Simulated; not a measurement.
**LaI2 (MoSi2 type): exact exchange against the cheap answer**

An exercise on one series of results from a longer session: the logs are not shown, and one member is left open.

Program: an electronic-structure code. Level of theory: DFT at several levels, plane waves, PAW. These are calculated values, not measurements.

2 further runs of the same task are left out: 1 that didn't finish, 1 set aside as unsound or not needed.

**The structure to begin with**

The structure is tetragonal, space group I4/mmm (No. 139). The conventional cell has a = 3.915 Å, b = 3.915 Å, c = 14.023 Å, α = 90.00°, β = 90.00°, γ = 90.00°. Around La (site symmetry 4/mmm) lie 8 I at 3.35 Å. I (site symmetry 4mm) is surrounded by 4 La at 3.35 Å.

As a file:

```cif
data_structure
_symmetry_space_group_name_H-M 'I4/mmm'
_symmetry_Int_Tables_number 139
_cell_length_a 3.9146
_cell_length_b 3.9146
_cell_length_c 14.0225
_cell_angle_alpha 90.000
_cell_angle_beta 90.000
_cell_angle_gamma 90.000
_cell_volume 214.89
loop_
_atom_site_label
_atom_site_type_symbol
_atom_site_symmetry_multiplicity
_atom_site_Wyckoff_symbol
_atom_site_fract_x
_atom_site_fract_y
_atom_site_fract_z
_atom_site_occupancy
La1 La 2 a 0.00000 0.00000 0.00000 1
I1 I 4 e 0.00000 0.00000 0.36551 1
```

At PBE, an earlier run found 1.32 GPa for this cell of 35.815 Å³/atom (8×8×8 mesh), a metal on this mesh.

The cell stays fixed from here on.

Levels to run, all on a 6×6×6 mesh: PBE; HSE06 form (fraction 0.4); PBE0 form (fraction 0.2); HISS. Hardware: 4 threads of Arm Neoverse V1, shared host.

The first run:

The input, input.yaml:

```yaml
crystal:
  lattice:
    - [-1.9573229482, 1.9573229482, 7.011265169]
    - [1.9573229482, -1.9573229482, 7.011265169]
    - [1.9573229482, 1.9573229482, -7.011265169]
  atoms:
    - { symbol: La, position: [0.0, 0.0, 0.0] }
    - { symbol: I, position: [0.365510896, 0.365510896, 0.0] }
    - { symbol: I, position: [0.634489104, 0.634489104, 0.0] }
basis:
  ecutwfc: 420
  ecutrho_ratio: 4
kpoints:
  mp_grid: { grid: [6, 6, 6] }
hamiltonian:
  xc: pbe
scf:
  occupations: { method: gaussian, width: 0.05 }
output:
  forces: true
  stress: true
  eigenvalues: true
  populations: true
  hubbard: { sites: [{ species: La, l: f }] }
  write_density: true
  write_potential: true
  elf: true
  volumetric_format: npy
```

The run is started by

```sh
$ dft run input.yaml --threads 4 --pin off --max-ram 6144MiB --backend cpu --events-out ev --progress --plain --runs-dir out
```

Among the steps run: PBE; HSE06 form (fraction 0.4); PBE0 form (fraction 0.2); HISS.

One of the session's tables, all rows but one given; the rest of the session is left out.

| level | pressure (GPa) |
| --- | --- |
| PBE | 1.4 |
| HSE06 form (fraction 0.4) | 0.6 |
| PBE0 form (fraction 0.2) | 1.0 |
| HISS | ? |

**Question.** Estimate the row for HISS.

As computed: pressure (GPa): 0.9. In the column «pressure (GPa)» it lies between HSE06 form (fraction 0.4) (0.6) and PBE0 form (fraction 0.2) (1.0).

Changes count from PBE. Times are on 4 threads of Arm Neoverse V1, shared host; the hybrid runs also made densities of states.

Caveats from the session: The pressure spans 0.6 to 1.4 GPa, negative where a level wants a smaller cell on this coarse mesh, whose own error is in all of them. «metal» means no gap on the mesh; bands that overlap can still move apart without opening one. Gaps are over this coarse mesh alone, and total energies of different levels can't be compared. The program warned that the SCF threshold is loose for the stress of this hybrid run. For a metal under a hybrid functional this mesh is coarse. Warnings in the runs' records: stress exchange threshold loose, stress scf threshold loose, filled band counts differ across k points.

Run times: 5 timed runs behind this (inputs of 3 atoms) needed 3 s to 2.7 min of wall time each (median 2.1 min), on 4 threads of Arm Neoverse V1. Of these: PBE single point, 3 s; PBE fixed-volume relaxation, 44 s; HISS single point, 2.1 min. This isn't a like-for-like benchmark. The machines were shared, so the times are rough. The program was a development build.
